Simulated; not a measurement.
A Hf vacancy and an O vacancy, 2.05 Å apart on the ideal sites in monoclinic HfO2, 94 atoms, charge 0

The calculation used DFT, PBEsol, PAW, plane waves.

Command:

```sh
dft run in.yaml --threads 8 --pin off --max-ram 118750MiB --runs-dir r --events-out ev --progress --plain --backend cuda --devices 0, --max-vram 170GiB
```

The input less its lattice and atoms (starting moments on atoms near the defect: 2 μB in all):

```yaml
crystal:
  symmetry: { detect: false }
kpoints:
  mp_grid: { grid: [1, 1, 1], shift: [0.25, 0.25, 0.25] }
hamiltonian:
  xc: pbesol
magnetization:
  spin_polarized: true
scf:
  occupations: { method: fermi_dirac, width: 0.01 }
relax:
  f_tol: 0.03
  max_steps: 80
  escape_saddle: false
  adjacent_minimum: "off"
output:
  forces: true
  eigenvalues: true
  populations: true
```

Start:

```
Hf O
1.0
    10.19203    0.00000   -0.02812
     0.00000   10.35305    0.00000
    -1.73065    0.00000   10.39827
Hf O
31 63
Direct
  0.13561 0.02104 0.10204
  0.14180 0.02127 0.60404
  0.14004 0.51917 0.10486
  0.13842 0.52251 0.60394
  0.63854 0.02103 0.10317
  0.63779 0.02389 0.60518
  0.64031 0.51936 0.10524
  0.36083 0.26796 0.14290
  0.35885 0.26949 0.64374
  0.35831 0.77246 0.14168
  0.35955 0.77050 0.64366
  0.85511 0.27041 0.14223
  0.86047 0.27034 0.64376
  0.86409 0.77126 0.14358
  0.86074 0.76974 0.64282
  0.36423 0.47575 0.39794
  0.36030 0.47791 0.90204
  0.36595 0.97925 0.39797
  0.36182 0.97879 0.89640
  0.86037 0.47840 0.39540
  0.86123 0.47908 0.89724
  0.85771 0.97734 0.39504
  0.86300 0.97787 0.89865
  0.13876 0.22995 0.35296
  0.13631 0.22794 0.85577
  0.13930 0.72632 0.35422
  0.14015 0.72918 0.85288
  0.63751 0.22953 0.35845
  0.63777 0.22668 0.85587
  0.63858 0.72864 0.35287
  0.63962 0.73035 0.85250
  0.03317 0.16794 0.16994
  0.03229 0.16780 0.66960
  0.03383 0.67160 0.16764
  0.03068 0.66766 0.66868
  0.53473 0.16939 0.17037
  0.53224 0.16910 0.66724
  0.53405 0.67047 0.16855
  0.53485 0.66927 0.67017
  0.46081 0.41685 0.07753
  0.46345 0.92178 0.07771
  0.46161 0.91954 0.57622
  0.96551 0.41751 0.07918
  0.96287 0.41889 0.58176
  0.96611 0.92117 0.08155
  0.96344 0.92151 0.57597
  0.46556 0.33000 0.33187
  0.46603 0.33319 0.83031
  0.46557 0.82937 0.33110
  0.46170 0.83357 0.83139
  0.96225 0.33281 0.32698
  0.96375 0.33318 0.82861
  0.96298 0.82923 0.32798
  0.96111 0.83038 0.82654
  0.03695 0.08145 0.41892
  0.03618 0.07866 0.92059
  0.03594 0.58039 0.42082
  0.03366 0.58092 0.92002
  0.53307 0.08421 0.41963
  0.53224 0.08057 0.91729
  0.53684 0.58220 0.42054
  0.53768 0.58369 0.92200
  0.22708 0.38052 0.24062
  0.22236 0.38057 0.73956
  0.22388 0.88042 0.24027
  0.22421 0.88045 0.74008
  0.72068 0.37943 0.23845
  0.72665 0.37294 0.74067
  0.72303 0.87545 0.24190
  0.72300 0.88150 0.73870
  0.27787 0.12920 0.00930
  0.27633 0.13073 0.51018
  0.27584 0.63087 0.01046
  0.27232 0.62574 0.51180
  0.77541 0.12959 0.00854
  0.77734 0.13099 0.51073
  0.77906 0.62736 0.01191
  0.77831 0.62863 0.51076
  0.27891 0.12349 0.26036
  0.27847 0.12322 0.76158
  0.27652 0.61833 0.26145
  0.27638 0.61962 0.76059
  0.77450 0.11971 0.26274
  0.77197 0.11726 0.76318
  0.77533 0.62349 0.26300
  0.77113 0.62141 0.75840
  0.22115 0.37283 0.49364
  0.22464 0.36996 0.99220
  0.22405 0.87210 0.48835
  0.22190 0.86993 0.98952
  0.72552 0.37233 0.49058
  0.72265 0.37074 0.99027
  0.72766 0.87227 0.49074
  0.72121 0.87229 0.99126
```

Steps:

```json
{"step": "start", "energy less the first (eV)": "0.000", "largest force component (eV/Å)": "3.082"}
{"step": "1", "energy less the first (eV)": "-2.833", "largest force component (eV/Å)": "1.093"}
{"step": "2", "energy less the first (eV)": "-3.392", "largest force component (eV/Å)": "0.304"}
{"step": "3", "energy less the first (eV)": "-3.470", "largest force component (eV/Å)": "0.180"}
{"step": "4", "energy less the first (eV)": "-3.486", "largest force component (eV/Å)": "0.069"}
{"step": "5", "energy less the first (eV)": "-3.488", "largest force component (eV/Å)": "0.044"}
{"step": "6", "energy less the first (eV)": "-3.489", "largest force component (eV/Å)": "0.028"}
```

End:

```xyz
94
Lattice="10.1920 0.0000 -0.0281 0.0000 10.3531 0.0000 -1.7307 0.0000 10.3983" Properties=species:S:1:pos:R:3 pbc="T T T"
Hf    1.2194    0.2099    1.0758
Hf    0.2829    0.1830    6.2556
Hf    1.2010    5.3958    1.0465
Hf    0.3861    5.4058    6.2853
Hf    6.3295    0.2437    1.0521
Hf    5.4582    0.2162    6.2641
Hf    6.3214    5.3868    1.0719
Hf    3.4256    2.8061    1.5201
Hf    2.4729    2.6464    6.8080
Hf    3.4334    7.9955    1.5085
Hf    2.5416    8.0006    6.6857
Hf    8.5233    2.8204    1.5058
Hf    7.6134    2.8556    6.6731
Hf    8.4829    7.9785    1.4857
Hf    7.5923    7.8981    6.6643
Hf    3.0235    5.0853    4.0099
Hf    2.1237    4.9650    9.3070
Hf    2.9939   10.1253    4.1003
Hf    2.1492   10.1100    9.3158
Hf    8.0403    4.9582    4.1334
Hf    7.1815    4.9612    9.2474
Hf    8.0387   10.1179    4.0870
Hf    7.1975   10.1149    9.2761
Hf    0.8067    2.3728    3.6756
Hf   -0.1067    2.3768    8.8906
Hf    0.7557    7.5516    3.6642
Hf   -0.0759    7.5475    8.8708
Hf    5.9013    2.3713    3.6898
Hf    5.0688    2.4308    8.8386
Hf    5.8829    7.4888    3.7309
Hf    5.0466    7.4998    8.8193
O     0.0633    1.7224    1.8111
O    -0.8309    1.7072    6.9984
O     0.0283    6.9049    1.7672
O    -0.7905    6.9014    6.9722
O     5.1380    1.7309    1.7678
O     4.3040    1.8378    6.8824
O     5.0825    6.8272    1.8500
O     4.1786    6.8550    7.0254
O     4.6036    4.2867    0.7812
O     4.6250    9.4761    0.7872
O     3.7014    9.5252    6.0104
O     9.6995    4.2961    0.7559
O     8.9265    4.2700    5.9714
O     9.6864    9.4876    0.7857
O     8.8007    9.4476    5.9604
O     4.1877    3.5047    3.4476
O     3.3470    3.5383    8.4866
O     4.1557    8.6330    3.3997
O     3.3067    8.6216    8.5840
O     9.3273    3.4786    3.3786
O     8.4709    3.5106    8.5684
O     9.2434    8.6163    3.3789
O     8.4213    8.6568    8.5705
O    -0.4174    0.8626    4.3641
O    -1.2784    0.8697    9.5941
O    -0.3234    5.9861    4.3726
O    -1.2413    6.0383    9.5685
O     4.6950    0.8663    4.3665
O     3.8434    0.8816    9.5368
O     4.6363    6.1084    4.4850
O     3.8162    6.0679    9.6029
O     1.8560    3.9334    2.4933
O     0.9810    3.9049    7.7062
O     1.8528    9.0982    2.4742
O     0.9860    9.1109    7.6850
O     6.9697    3.9189    2.4719
O     6.1792    3.8383    7.7788
O     6.9347    9.1049    2.4699
O     6.0664    9.0915    7.6608
O     2.7837    1.3328    0.1023
O     1.8584    1.3119    5.2987
O     2.7895    6.5161    0.0922
O     1.9467    6.5217    5.2738
O     7.8954    1.3491    0.0804
O     7.0157    1.2749    5.2984
O     7.8677    6.4939    0.0901
O     7.2161    6.5968    5.1484
O     2.3612    1.2588    2.7076
O     1.4894    1.2447    7.9003
O     2.3292    6.4450    2.6553
O     1.4975    6.4286    7.8922
O     7.4540    1.2601    2.6824
O     6.5673    1.2258    7.8753
O     7.4334    6.4210    2.6468
O     6.6969    6.5387    7.9848
O     1.8088    3.8839    5.2183
O     0.5674    3.8386   10.2987
O     1.4005    9.0133    5.0678
O     0.5670    9.0224   10.2867
O     6.6583    3.7278    5.0222
O     5.6334    3.8507   10.3022
O     6.4536    9.0244    5.0832
O     5.6507    9.0074   10.2614
```

The run converged.

Time: 15 s of wall time on one NVIDIA GB200 with 8 processor threads, on a host shared with other runs; peak host memory 2.2 GiB.

Question: How much energy did the relaxation gain, and which atom moved most?

Answer: 3.49 eV in 6 steps, from a start with small random displacements; atom 87 (O) moved 0.42 Å, the median atom 0.06 Å (drift of the whole cell removed).

The moment started at 2 μB and ended at 2.0 μB; no other spin state is shown. The one k point has no symmetry partners, which can distort the end along one axis.
